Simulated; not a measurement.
An input:

```yaml
crystal:
  lattice:
    - [0.0, 2.5882675368, 2.5882675368]
    - [2.5882675368, 0.0, 2.5882675368]
    - [2.5882675368, 2.5882675368, 0.0]
  atoms:
    - { symbol: Cr, position: [0.125, 0.125, 0.125] }
    - { symbol: Cr, position: [0.875, 0.875, 0.875] }
hamiltonian:
  xc: r2scan
  pseudopotentials:
    kind: paw
    paw:
      Cr: "pseudopotentials/Cr.paw"
basis:
  ecutwfc: 500
  fft_grid_basis: typed
kpoints:
  mp_grid: { grid: [12, 12, 12], shift: [0, 0, 0] }
magnetization:
  spin_polarized: false
scf:
  occupations: { method: fermi_dirac, width: 0.1 }
  lower_state_search: "off"
output:
  stress: true
  write_density: true
  write_potential: true
  elf: true
  volumetric_format: npy
```

and its output:

```
Engine: dft, x86_64-unknown-linux-gnu
Pseudopotentials: kind: paw
Pseudopotential: Cr, paw, valence charge 14, recommended cutoff 500 eV (meta_gga) 
Functional definition: r2SCAN
  parameter k0 = 0.174
  parameter k1 = 0.065
  parameter a1 = 4.9479
  exchange = r2scan_x(k0 = k0, k1 = k1, a1 = a1)
  correlation = r2scan_c
Crystal: 2 atoms, lattice volume = 34.678 Å³
Basis set: ecut = 500 eV, 893 PW (Γ), exchange–correlation on 108×108×108 points (64 copies of the dense FFT grid, shifted against one another)
Bands: 18, of which v1, the nominal top of the filled ones, is band 14 counted from 1 (13 counted from 0)
Symmetry: 48 space group operations
Space group: Fd-3m (ITA 227), of the structure as read, at distance tolerance 3.3e-5 Å
k-points: 72 of 1728
Non-local potential: Cr, projectors of the file, l = 0: 3, l = 1: 2, l = 2: 3, l = 3: 1
PAW form: soft (Blöchl's): semilocal exchange-correlation on the pseudo side does not see the compensation charge
PAW frozen core: Cr, regenerated for the run's functional (the file was generated under x = pbe(κ = 0.804, μ = 0.2195149727645171), c = pbe(β = 0.06672455060314922))
PAW one-centre angular grid: Cr, 590 points (default); XC on 160 Gauss nodes
Initial density: superposition of atomic densities (neutral atoms: chi_scale 0, normalization atom), corrected by the library's trained network
Initial wavefunctions: pseudopotential atomic-orbital guess
Functional: x = r2scan, c = r2scan; τ floored in thin density (d = 2e-4 eV/Å³)
SCF iter   1: F=-6760.178247 eV  HF=-6760.188799 eV  |F-HF|=1.06e-2  |Δ(HF+E_count)|=         —  Δρ=9.15e-3  dr2=1.56e-2  dr2_τ=1.59e-2  ethr=1.77e-3  ⟨swp⟩=3.2  Hψ=5261  notcnv=0
SCF iter   2: F=-6760.193762 eV  HF=-6760.193294 eV  |F-HF|=4.68e-4  |Δ(HF+E_count)|=   4.49e-3  Δρ=5.43e-3  dr2=6.01e-3  dr2_τ=5.02e-4  ethr=5.58e-5  ⟨swp⟩=2.0  Hψ=3203  notcnv=0
SCF iter   3: F=-6760.196139 eV  HF=-6760.194844 eV  |F-HF|=1.30e-3  |Δ(HF+E_count)|=   1.55e-3  Δρ=2.93e-3  dr2=1.15e-3  dr2_τ=1.89e-4  ethr=2.15e-5  ⟨swp⟩=2.3  Hψ=1960  notcnv=0
SCF iter   4: F=-6760.196553 eV  HF=-6760.196425 eV  |F-HF|=1.28e-4  |Δ(HF+E_count)|=   1.58e-3  Δρ=5.02e-4  dr2=7.29e-5  dr2_τ=2.80e-6  ethr=4.09e-6  ⟨swp⟩=2.1  Hψ=2002  notcnv=0
SCF iter   5: F=-6760.196583 eV  HF=-6760.196563 eV  |F-HF|=2.02e-5  |Δ(HF+E_count)|=   1.37e-4  Δρ=2.55e-4  dr2=2.68e-5  dr2_τ=3.14e-7  ethr=2.60e-7  ⟨swp⟩=2.0  Hψ=1749  notcnv=0
SCF iter   6: F=-6760.196606 eV  HF=-6760.196603 eV  |F-HF|=2.30e-6  |Δ(HF+E_count)|=   4.07e-5  Δρ=6.69e-5  dr2=2.30e-6  dr2_τ=2.93e-8  ethr=9.59e-8  ⟨swp⟩=2.0  Hψ=1782  notcnv=0
SCF iter   7: F=-6760.196607 eV  HF=-6760.196607 eV  |F-HF|=8.43e-8  |Δ(HF+E_count)|=   3.60e-6  Δρ=2.32e-5  dr2=1.09e-7  dr2_τ=6.75e-9  ethr=8.22e-9  ⟨swp⟩=2.0  Hψ=1788  notcnv=0
SCF iter   8: F=-6760.196607 eV  HF=-6760.196607 eV  |F-HF|=9.82e-11  |Δ(HF+E_count)|=   1.05e-7  Δρ=4.93e-6  dr2=9.04e-9  dr2_τ=3.50e-10  ethr=3.57e-10  ⟨swp⟩=7.0  Hψ=6619  notcnv=0
SCF 1 converged in 8 iterations: F = -6760.196607 eV  dr2 = 9.04e-9
SCF converged after 8 iterations
Free energy (F): -6760.196607 eV
Harris-Foulkes:  -6760.196607 eV  (|F-HF|=9.82e-11)
Internal energy: -6760.060142 eV  (E = F + TS)
E sigma→0 (E₀):  -6760.128374 eV
Entropy (-TS):   -0.136465 eV (-68.233 meV/atom)
Fermi energy:    11.311525 eV
--- Per-component energies (eV) ---
  E_band       = -519.812856
  E_kinetic    = 689.476195
  E_local      = -3493.835556  (includes V_loc(G=0)·N_el)
  E_nonlocal   = 168.647184
  E_hartree    = 1497.191906
  E_xc         = -270.844444
  E_vxc        = -394.811145  (∫ρ·V_xc dr)
  E_paw        = -2413.181939  (= ΣΔE_a)
  E_vpaw       = -509.157130  (= ΣTr[D̂ρ^β])
  E_aug_tail   = 0.000447  (compensation charges beyond the density's cutoff)
  E_vtau       = 25.477288  (kinetic-family band-sum trace: ∫τ·v_τ [+ j·A + Jᵃ·Aᵃ] dr)
  E_ewald      = -2936.969281
  E_core_change = -0.544655  (= ΣΔE_core)
  E_smearing   = -0.136465  (= −TS)
  E_closure    = -0.000000  (closes the sum)
  Σ components = -6760.196607   (vs F -6760.196607, Δ=0.00e0)
--- Stress (GPa, compression-positive) ---
       -7.050683      -0.000000      -0.000000
        0.000000      -7.050683       0.000000
       -0.000000       0.000000      -7.050683
  P = ⅓ Tr σ = -7.0507 GPa (-70.507 kbar)
--- Band table (eV; the first three rows and the last of 72) ---
  k-point 0: bands = ["-62.5529", "-62.0425", "-32.8681", "-32.8681", "-32.8681", "-32.1153", "-32.1153", "-32.1153", "5.5528", "10.0230", "10.0230", "10.2060", "10.2060", "10.2060", "12.4556", "12.4556", "12.4556", "14.5921"]
  k-point 1: bands = ["-62.5465", "-62.0491", "-32.8745", "-32.8745", "-32.8676", "-32.1168", "-32.1087", "-32.1087", "5.6901", "9.8887", "9.8887", "10.2147", "10.3826", "10.3826", "12.3448", "12.4466", "12.4466", "14.5838"]
  k-point 2: bands = ["-62.5281", "-62.0681", "-32.8916", "-32.8916", "-32.8664", "-32.1208", "-32.0915", "-32.0915", "6.0920", "9.7668", "9.7668", "10.2519", "10.5972", "10.5972", "12.0279", "12.4553", "12.4553", "14.5532"]
  k-point 71: bands = ["-62.2998", "-62.2998", "-33.0469", "-33.0469", "-32.4951", "-32.4951", "-31.9417", "-31.9417", "8.8975", "8.8975", "10.6487", "10.6487", "11.2578", "11.2578", "11.7171", "11.7171", "14.6323", "14.6323"]
```

Launched by

```sh
dft run input.yaml --threads 1 --pin off --max-ram 3584MiB --backend cpu --events-out ev --progress --plain --runs-dir out
```

On 1 thread of Intel(R) Xeon(R) Platinum 8259CL CPU @ 2.50GHz (Skylake/Cascade Lake) (shared host) this took about 13 s of wall time and 13 s of CPU time.
